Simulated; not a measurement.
Computed with DFT PBE, scalar-relativistic, plane waves, PAW. All cells share a 420 eV cutoff and Γ-centred k meshes spaced about 0.3 Å⁻¹ or finer (0.25 for metals, 2π included). No spin polarisation.

These relaxed cells of InSb2As3 both derive from the rock-salt structure, more or less distorted, and differ in how In and Sb are arranged on its sites.

Cell 1.

```xyz
6
Lattice="4.1139 0.0000 0.0000 -2.0570 3.5627 0.0000 0.0000 0.0000 10.1020" Properties=species:S:1:pos:R:3 pbc="T T T"
In    0.0000    0.0000    5.0510
Sb    2.0570    1.1876    8.3987
Sb    0.0000    2.3752    1.7033
As    0.0000    0.0000    0.0000
As    0.0000    2.3752    6.7409
As    2.0570    1.1876    3.3611
```

Cell 2.

```xyz
6
Lattice="9.2788 -2.0221 0.0000 9.2788 2.0221 0.0000 -0.6380 0.0000 4.1546" Properties=species:S:1:pos:R:3 pbc="T T T"
In   17.7664    0.0000    4.0792
Sb    5.8223    0.0000    1.2218
Sb   11.8350    0.0000    2.6164
As   15.0133    0.0000    3.6399
As    3.1185    0.0000    0.8424
As    9.1975    0.0000    2.1412
```

Question: Which of the two orders is favoured, and by what margin per atom?

Answer: Cell 2 (Cm) is lower; cell 1 (P-3m1) lies 30 meV/atom higher. Cell 2, 26.0 Å³/atom, no gap on its mesh: In has 5 As at 2.79–3.00 Å and 1 As at 3.40 Å; Sb on its first site is surrounded by 3 As at 2.72–2.73 Å, 2 As at 3.15 Å and 1 As at 3.50 Å; Sb on its second site is surrounded by 3 As at 2.68–2.75 Å, 2 As at 3.12 Å and 1 As at 3.34 Å; around As on its first site lie 2 Sb at 2.72 Å, 1 In at 2.79 Å, 2 Sb at 3.15 Å and 1 Sb at 3.34 Å; 2 more sites not described. Cell 1, 24.7 Å³/atom, no gap on its mesh: around In lie 6 As at 2.92 Å; Sb is surrounded by 6 As at 2.90–2.92 Å; around As on a site of symmetry -3m lie 6 Sb at 2.92 Å; As on a site of symmetry 3m has 3 Sb at 2.90 Å and 3 In at 2.92 Å.

Spin–orbit coupling, which can matter for Sb, is left out. Cells relaxed within their symmetry can be saddle points. Other orderings may lie lower.

Run times: of two of the runs behind this (PBE cell relaxation; inputs of 6 atoms), the shorter took 2.1 min of wall time and the longer 4.2 min, on 1 to 4 threads of Intel Xeon Platinum 8488C (Sapphire Rapids). Launch command of the longer: `dft run input.yaml --threads 1 --pin off --max-ram 2560MiB --backend cpu --events-out ev --progress --plain --runs-dir out`. The hosts were shared with other jobs. The program was a development build.
